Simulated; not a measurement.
# Notes on EuZn$_{5}$

```
CELL_PARAMETERS angstrom
2.75050 4.80785 -0.06297
-2.80308 4.83821 -0.05869
-0.00339 -0.05576 4.39676
ATOMIC_POSITIONS crystal
Zn 0.36266 0.34409 0.97428
Zn 0.66959 0.65694 0.98001
Eu 0.98798 0.02142 0.97488
Zn 0.54865 0.49938 0.55287
Zn 0.47132 0.03880 0.53719
Zn 0.97943 0.53311 0.51308
```

Level: PBEsol, with U = 4.37 eV and J = 0.59 eV on Eu f (all-electron-ortho-atomic projectors), spin-orbit coupling; 420 eV; 4×4×4 (shifted by 0, 0, 0.5 steps) mesh; gaussian occupations (width 0.0592 eV); the program, fixed geometry.

Magnetic state (reached from a saved solution, and it need not be the lowest): Eu3 along (-0.05, 0.01, 1.00).

(1) Is there a gap?

(2) What does the stress say?

(3) How is the charge shared?

(4) Give the spin moments.

Origin: a strained cell with displaced atoms, so it need not be a known compound. Caveats: the k mesh is coarse if the cell is a metal; atoms or cell far from equilibrium; the SCF threshold is loose for a stress.

Results:

(1) It is a metal, with about 2.9 states/eV a cell as the mean within 0.25 eV of the Fermi level.

(2) The pressure is -3.4 GPa (compression positive), so with the atoms held at these fractions the cell would first shrink; the forces are large, so a full relaxation may end otherwise. The principal stresses -5.7, -4.1, -0.4 GPa differ, so its shape would change too.

(3) Bader charges in e: Eu +1.13, Zn -0.25 to -0.19. In the mean Eu gives up most and Zn takes most.

(4) Eu3 6.91 μB of spin moment in Bader basins; net size 7.16 μB a cell.

Timing: the run behind this (6 atoms in its input) took 8.8 min of wall time on 2 threads (processor not recorded). The program was a development build.
